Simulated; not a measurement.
Level of theory: DFT PBE, scalar-relativistic, plane waves, PAW. All cells share a 420 eV cutoff and Γ-centred k meshes spaced at most about 0.3 Å⁻¹ (about 0.25 or finer for metals, 2π included). No spin polarisation.

Each guess is relaxed in cell and atoms at zero pressure, on a coarse mesh first where it starts far from rest and then on a converged one. The steps can't lower the symmetry of the start, but it can rise. Energies are static (0 K, no zero-point motion).

Two unrelaxed guesses for YHf2O2:

A.

```yaml
crystal:
  lattice:
    - [4.14989, 0.00000, 0.00000]
    - [-2.07495, 3.59391, 0.00000]
    - [0.00000, 0.00000, 6.77563]
  atoms:
    - { symbol: Y, position: [0.00000, 0.00000, 0.00000] }
    - { symbol: Hf, position: [0.66667, 0.33333, 0.63047] }
    - { symbol: Hf, position: [0.33333, 0.66667, 0.36953] }
    - { symbol: O, position: [0.66667, 0.33333, 0.24898] }
    - { symbol: O, position: [0.33333, 0.66667, 0.75102] }
```

B.

```yaml
crystal:
  lattice:
    - [-1.82438, 1.82438, 5.86693]
    - [1.82438, -1.82438, 5.86693]
    - [1.82438, 1.82438, -5.86693]
  atoms:
    - { symbol: Y, position: [0.00000, 0.00000, 0.00000] }
    - { symbol: Hf, position: [0.75000, 0.25000, 0.50000] }
    - { symbol: Hf, position: [0.25000, 0.75000, 0.50000] }
    - { symbol: O, position: [0.35476, 0.35476, 0.00000] }
    - { symbol: O, position: [0.64524, 0.64524, 0.00000] }
```

Question: Do they relax into the same structure? If not, which is lower?

Answer: No. A ends lower, by 0.43 eV/atom. A: P-3m1 at 20.2 Å³/atom → P-3m1 at 15.0 Å³/atom; B: I4/mmm at 15.6 Å³/atom → I4/mmm at 20.2 Å³/atom. Counting O atoms around Hf and Y (those within 1.25 times the shortest such distance or 1.15 times the sum of covalent radii), the end of A has Y 6, Hf 3 and the end of B has Y 2, Hf 4. End of A. Conventional cell: a = 3.262 Å, c = 8.147 Å. Y is surrounded by 6 O at 2.34 Å, 6 Y at 3.26 Å and 6 Hf at 3.40 Å; Hf is surrounded by 3 O at 2.37 Å, 9 Hf at 3.13–3.26 Å and 3 Y at 3.40 Å; O has 3 Y at 2.34 Å and 3 Hf at 2.37 Å. End of B. Conventional cell: a = 4.225 Å, c = 11.338 Å. Around Y lie 2 O at 2.30 Å and 8 Hf at 3.53 Å; Hf is surrounded by 4 O at 2.18 Å, 4 Hf at 2.99 Å and 4 Y at 3.53 Å; O is surrounded by 4 Hf at 2.18 Å and 1 Y at 2.30 Å.

Ends held by symmetry can be saddle points. These runs have no spin–orbit coupling, which can matter for Hf. In P-3m1, I4/mmm an odd number of electrons in the primitive cell allows no gap without spin; a larger cell or a magnetic state could open one. A magnetic state wasn't ruled out in cells without spin, among them P-3m1, I4/mmm.
